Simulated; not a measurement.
Level of theory: DFT PBE, scalar-relativistic, plane waves, PAW, and for the lanthanide a 4f-in-core norm-conserving potential. Settings: cutoff 690 eV, Γ-centred meshes spaced at most about 0.3 Å⁻¹, and about 0.25 Å⁻¹ or finer for metals (2π included), Gaussian smearing. No spin polarisation.

All energies are static (0 K, no zero-point motion).

Two forms of TbO were relaxed alike.

A.

```
CELL_PARAMETERS angstrom
2.97728 0.00000 0.00000
0.00000 2.97728 0.00000
0.00000 0.00000 2.97728
ATOMIC_POSITIONS crystal
Tb 0.50000 0.50000 0.50000
O 0.00000 0.00000 0.00000
```

B.

```
CELL_PARAMETERS angstrom
3.28619 0.00000 0.00000
-1.64310 2.84593 0.00000
0.00000 0.00000 3.12438
ATOMIC_POSITIONS crystal
Tb 0.66667 0.33333 0.00000
O 0.00000 0.00000 0.50000
```

Task: Which form is favoured at zero pressure, and by what margin per atom?

Result: B is lower, by 0.35 eV/atom. A has the caesium chloride type, space group Pm-3m (No. 221), 13.2 Å³/atom and no gap on its mesh; B has the tungsten carbide type, space group P-6m2 (No. 187), 14.6 Å³/atom and no gap. Counting O atoms around Tb (those within 1.25 times the shortest such distance or 1.15 times the sum of covalent radii, 1.27 where that leaves under three), A has Tb 8 and B has Tb 6. The lower one is the more open, so pressure narrows the difference. In A, Tb has 8 O at 2.58 Å and 6 Tb at 2.98 Å; O is surrounded by 8 Tb at 2.58 Å and 6 O at 2.98 Å. In B, Tb has 6 O at 2.46 Å; O is surrounded by 6 Tb at 2.46 Å. Both come from invented guesses. The lowest form computed isn't among them: it has the rock salt type, space group Fm-3m (No. 225), 14.2 Å³/atom and lies 263 meV/atom below the best shown.

In Pm-3m, P-6m2 an odd number of valence electrons (the lanthanide is held trivalent, its 4f shell in the core) allows no gap without spin; another valence of the lanthanide, a larger cell or a magnetic state could open one. Cells relaxed within their symmetry can be saddle points. Some types were kept out of the candidates beforehand, so the set may lack a known form.

The lanthanide is trivalent by construction, without f bands, f moments or other valences.
